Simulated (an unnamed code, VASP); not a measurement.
# B64IN63 (I_N) in two plane-wave programs

One calculation is typed for both programs; each brings its own data sets. How far apart do they land? The cell is taken from a series of runs on this material, whose earlier steps may have relaxed, scaled, displaced or heated it; both programs get it as it stands.

Program: the unnamed code. Level of theory: plane waves, with VASP 6.6.1 beside it; PBE. Results are calculated unless marked as measured.

### 1. Starting point

The cell holds 128 atoms: 64 B, 63 N and 1 I. Its edges and angles: a = 10.250 Å, b = 10.250 Å, c = 10.250 Å, α = 60.0°, β = 60.0°, γ = 60.0°. It derives from BN (BN (F-43m)). Nearest the centre at fractional (0.312, 0.562, 0.562): I128 at 0.01 Å, B27 at 2.02 Å, B28 at 2.02 Å, B43 at 2.02 Å, B31 at 2.03 Å, N87 at 2.64 Å, N75 at 2.64 Å, N90 at 2.65 Å.

### 2. VASP: single point, PBE

With cell and atoms fixed, the geometry can't cause a difference; cores, projectors, grids and the points listed under the comparison can.

Lines of VASP's logs that name or quote its potential files are left out.

The input, INCAR:

```
SYSTEM = B64IN63
ALGO = Normal
EDIFF = 1E-7
ENCUT = 520
GGA = PE
ISIF = 2
ISMEAR = -1
LASPH = .TRUE.
LCHARG = .TRUE.
LELF = .TRUE.
LREAL = Auto
LVHAR = .TRUE.
LWAVE = .FALSE.
NBANDS = 327
NELM = 80
PREC = Accurate
SIGMA = 0.01
```

The input, POSCAR:

```
B64IN63
1.0
    0.0000000000      7.2481375200      7.2481375200
    7.2481375200      0.0000000000      7.2481375200
    7.2481375200      7.2481375200      0.0000000000
B N I
64 63 1
Direct
    0.0006335697      0.0002321049     -0.0002112678
   -0.0004592982      0.0021085109      0.2491700127
   -0.0029749728      0.0054907233      0.4989608140
[... 5 atom lines left out ...]
   -0.0029540911      0.4993987597      0.0050493417
[... 1 atom line left out ...]
   -0.0029694951      0.4994088307      0.4989592485
   -0.0028827172      0.4997921181      0.7517721363
[... 2 atom lines left out ...]
   -0.0028764681      0.7522221844      0.4993375649
   -0.0029157401      0.7522293216      0.7517804101
[... 1 atom line left out ...]
    0.2493190318      0.0054794467      0.2466878323
[... 2 atom lines left out ...]
    0.2493026519      0.2471285601      0.0050623998
[... 1 atom line left out ...]
    0.2493181208      0.2471077665      0.4989705902
    0.2496987701      0.2472043712      0.7517618872
    0.2493053872      0.4993865809      0.0050592900
    0.2493207775      0.4994086550      0.2466769699
    0.2322713629      0.4823173892      0.4818869666
    0.2322180662      0.4822673674      0.8041209159
[... 1 atom line left out ...]
    0.2496989269      0.7521950763      0.2467671565
    0.2322279264      0.8044674646      0.4818809593
    0.2496968263      0.7522224921      0.7517880369
[... 6 atom lines left out ...]
    0.5021451954      0.2471816421      0.4993241731
    0.5021386134      0.2471917120      0.7517718208
[... 1 atom line left out ...]
    0.5021467310      0.4997850102      0.2467329149
    0.5543311418      0.4823427894      0.4818807295
    0.5021279981      0.4997874303      0.7517763682
[... 1 atom line left out ...]
    0.5021437203      0.7521956992      0.2467576986
    0.5021309078      0.7522172803      0.4993304119
[... 7 atom lines left out ...]
    0.7553978552      0.2471264728      0.4989621772
[... 2 atom lines left out ...]
    0.7553941126      0.4994029984      0.2466820473
[... 13 atom lines left out ...]
    0.0624646622      0.3125451496      0.8127190016
[... 2 atom lines left out ...]
    0.0551753584      0.5621842764      0.5617311420
    0.0551535524      0.5621960520      0.8213659172
[... 1 atom line left out ...]
    0.0624637880      0.8131627440      0.3120963629
    0.0551533868      0.8218150809      0.5617437605
    0.0624537647      0.8131654123      0.8127276813
[... 6 atom lines left out ...]
    0.3121182978      0.3052398346      0.5617242650
    0.3121080015      0.3052217684      0.8213719868
[... 1 atom line left out ...]
    0.3121182746      0.5621730517      0.3048040299
    0.3120940704      0.5621934648      0.8213712145
[... 1 atom line left out ...]
    0.3121010172      0.8217845012      0.3048076144
    0.3120874292      0.8218067410      0.5617508087
[... 6 atom lines left out ...]
    0.5630906228      0.3125354554      0.3120869412
    0.5717038421      0.3052514801      0.5617263708
    0.5630726844      0.3125450097      0.8127194399
[... 1 atom line left out ...]
    0.5717042688      0.5621765342      0.3047992336
    0.5717152348      0.5621859166      0.5617389385
[... 2 atom lines left out ...]
    0.5630805276      0.8131590152      0.3120976932
[... 18 atom lines left out ...]
    0.3127242165      0.5628604991      0.5624751363
```

The input, KPOINTS:

```
k-points
0
G
  1 1 1
  0 0 0
```

Potentials, in the order of the species: B, N and I (PBE family, release 64).

On the command line:

```console
$ mpirun -np 1 vasp_gam > vasp.out
```

Numbers of over 12 decimals in the logs are rounded to 6 here.

Log:

```text
[banner, memory and clock lines left out]
POSCAR found type information on POSCAR B N I
[...]
LDA part: xc-table for (Slater+PW92), standard interpolation
 POSCAR, INCAR and KPOINTS ok, starting setup
[...]
entering main loop
N       E                     dE             d eps       ncg     rms          rms(c)
DAV:   1     0.430564980730E+04    0.43056E+04   -0.31617E+05   654   0.164E+03
DAV:   2    -0.812539543176E+03   -0.51182E+04   -0.49048E+04   845   0.415E+02
DAV:   3    -0.114439157712E+04   -0.33185E+03   -0.32949E+03   804   0.109E+02
DAV:   4    -0.115010183166E+04   -0.57103E+01   -0.56934E+01   772   0.151E+01
[...]
DAV:  16    -0.108493532337E+04   -0.79795E-06   -0.52628E-07   756   0.144E-03    0.389E-03
DAV:  17    -0.108493532355E+04   -0.17939E-06   -0.15885E-07   452   0.884E-04    0.178E-03
DAV:  18    -0.108493532351E+04    0.43481E-07   -0.66950E-08   444   0.529E-04
   1 F= -.10849353E+04 E0= -.10849353E+04  d E =-.116853E-11
```

Hardware: 1 MPI rank of an x86-64 processor (model not recorded), shared host.

Parts of OUTCAR (step 2):

```text
  FREE ENERGIE OF THE ION-ELECTRON SYSTEM (eV)
  ---------------------------------------------------
  free  energy   TOTEN  =     -1084.9353235078 eV

  energy  without entropy=    -1084.9353235078  energy(sigma->0) =    -1084.93532351
```

The run ends at a pressure of 10.96 GPa, with forces up to 0.026 eV/Å.

(Part 1 of 2 ends here.)

[Lines on the potential files, build, host, timing and source positions are cut from VASP's logs without a mark.]

[Logs are printed without paths, hosts, clocks, repeated set-up lines and the standing remarks that a program may print on its own settings, such as how far it seeks lower states.]

[Hosts, paths, dates, database ids (printed as entryN), source tags and the programs' standing remarks are cut or masked in the printed files.]

[VASP runs that did not converge can be left out without a line of their own.]
